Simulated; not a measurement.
PbI2 (CdI2 type), relaxed with r2SCAN+rVV10. It is trigonal, P-3m1 (No. 164); a = 4.564 Å, c = 7.048 Å in the conventional setting, 42.38 Å³ an atom. Pb has 6 I at 3.24 Å; I has 3 Pb at 3.24 Å.

The axes x, y and z are those of this cell:
```
Pb I
1.0
     4.56408    0.00000    0.00000
    -2.28204    3.95261    0.00000
     0.00000    0.00000    7.04751
Pb I
1 2
Direct
  0.00000 0.00000 0.00000
  0.33333 0.66667 0.26671
  0.66667 0.33333 0.73329
```

Unstrained: The PBE gap is direct at A: 2.231 eV. The r2SCAN gap is direct at A: 2.626 eV. The HSE06 gap is direct at A: 2.934 eV. Meshes: PBE 6×6×4, r2SCAN 6×6×4, HSE06 6×6×4. Strains are changes of length per length, and xy shears are angles. After each strain the atoms were relaxed again with r2SCAN+rVV10 within the symmetry that the strain leaves, so tilts or polar shifts that break it weren't tested; points keep the names that they have in the unstrained zone. (Simulation; spin polarisation is off.)

Question: Apply uniaxial -3.0 % along x, other directions held. How far does the gap move, against the unstrained cell?

Answer: PBE: the gap goes from 2.231 to 2.189 eV (-0.042 eV). r2SCAN: the gap goes from 2.626 to 2.586 eV (-0.040 eV).

Question: For epitaxial -1.5 % in the xy plane, how far does the free direction move, and what happens to the gap?

Answer: The normal strain at zero normal stress is +1.39 %, 0.93 of the in-plane strain with the sign turned. PBE: the gap goes from 2.231 to 2.254 eV (+0.023 eV). r2SCAN: the gap goes from 2.626 to 2.658 eV (+0.032 eV).

Question: Apply isotropic +1.5 % on every length. How far does the gap move, against the unstrained cell?

Answer: PBE: the gap goes from 2.231 to 2.302 eV (+0.071 eV). r2SCAN: the gap goes from 2.626 to 2.695 eV (+0.069 eV).

Question: Estimate what xy shear, engineering strain (angle) +2.5 % does to the gap.

Answer: PBE: the gap goes from 2.231 to 2.220 eV (-0.011 eV). r2SCAN: the gap goes from 2.626 to 2.613 eV (-0.013 eV).

Spin-orbit coupling is left out; in compounds of Pb, Bi, Tl or Hg it can lower a gap by up to about 1 eV, split its edges or invert the bands.

Wall-clock times with 3 atoms in the input: PBE single point (5 runs), 6.3 to 20 s each; r2SCAN single point (5 runs), 13 to 37 s each; HSE06 single point, 7.9 min. They ran on 2 threads of Arm Neoverse N1. Launch command: `dft run input.yaml --threads 2 --pin off --max-ram 2211MiB --backend cpu --events-out ev --progress --plain --runs-dir out`. The times give a sense of scale, and aren't a controlled comparison. The hosts were shared with other jobs. The program was a development build.
